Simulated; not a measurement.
# TaO2: what a guessed cell relaxes into

Aim: relax a trial structure of TaO2 and see where it ends.

Method: DFT PBE, scalar-relativistic, plane waves, PAW.

### Step 1. Starting point

The structure is hexagonal, space group P6mm (No. 183). The conventional cell has a = 3.366 Å, b = 3.366 Å, c = 3.404 Å, α = 90.00°, β = 90.00°, γ = 120.00°. Ta (site symmetry 6mm) is surrounded by 6 O at 2.14 Å. O (site symmetry 3m) has 3 O at 1.94 Å and 3 Ta at 2.14 Å as nearest neighbours.

As a file:

```xyz
3
Lattice="3.3657 0.0000 0.0000 -1.6828 2.9147 0.0000 0.0000 0.0000 3.4038" Properties=species:S:1:pos:R:3 pbc="T T T"
Ta    0.0000    0.0000    1.0535
O     0.0000    1.9432    1.9402
O     1.6828    0.9716    1.9402
```

A structure generator made this guess: random cell by space group and Wyckoff sites (P6mm, No. 183). Its size is a rough estimate.

### Step 2. The guess as it stands, on a coarse mesh

input.yaml

```yaml
crystal:
  lattice:
    - [3.36566164, 0.0, 0.0]
    - [-1.68283082, 2.91474848, 0.0]
    - [0.0, 0.0, 3.403793]
  atoms:
    - { symbol: Ta, position: [0.0, 0.0, 0.30950914] }
    - { symbol: O, position: [0.33333333, 0.66666667, 0.5700105] }
    - { symbol: O, position: [0.66666667, 0.33333333, 0.5700105] }
basis:
  ecutwfc: 420
kpoints:
  mp_grid: { grid: [6, 6, 6] }
hamiltonian:
  xc: pbe
scf:
  occupations: { method: gaussian, width: 0.1 }
  lower_state_search: "off"
output:
  forces: true
  stress: true
  eigenvalues: true
```

On the command line:

```bash
dft run input.yaml --threads 1 --pin off --max-ram 2560MiB --backend cpu --events-out ev --progress --plain --runs-dir out
```

The session goes on with these runs: spin check on a coarse mesh; a loose first relaxation; final relaxation.

Before running it: what results should come out? Wanted: conventional cell; volume; energy over the elements; gap on the mesh.

**Answer**, as computed:

```
                                                              quantity                                                                       value
                                symmetry at the end (tolerance 0.05 Å)                                                  space group P6mm (No. 183)
                                                     conventional cell  a = 3.662 Å, b = 3.662 Å, c = 3.216 Å, α = 90.00°, β = 90.00°, γ = 120.00°
                                                                volume                                                               12.45 Å³/atom
energy over the elements (uncorrected; H, N, O, F and Cl as molecules)                                                               -1.62 eV/atom
                                                       gap on the mesh                                                                none (metal)
```

What this shows: The space group P6mm (No. 183) is kept, and the volume per atom grows by 11.8 % from the first guess. It lies below the elements, which doesn't yet make it stable: competing phases were not computed in this session. No finished test with a distortion of lower symmetry is shown, so the end may be a saddle point. Spin-orbit coupling is left out for Ta. A spin-polarised run here lost its starting moments, which speaks against magnetism, though one start doesn't rule it out. Other magnetic orders were not searched.

Wall time of the runs with 3 atoms in the input, where recorded: PBE single point (3 runs), 1.5 to 7.8 s each; PBE cell relaxation (2 runs), 21 to 82 s each. They ran on one thread of Intel Xeon Platinum 8259CL (Skylake/Cascade Lake). Each time covers all that its run computed. The hosts were shared, and the program was a development build.
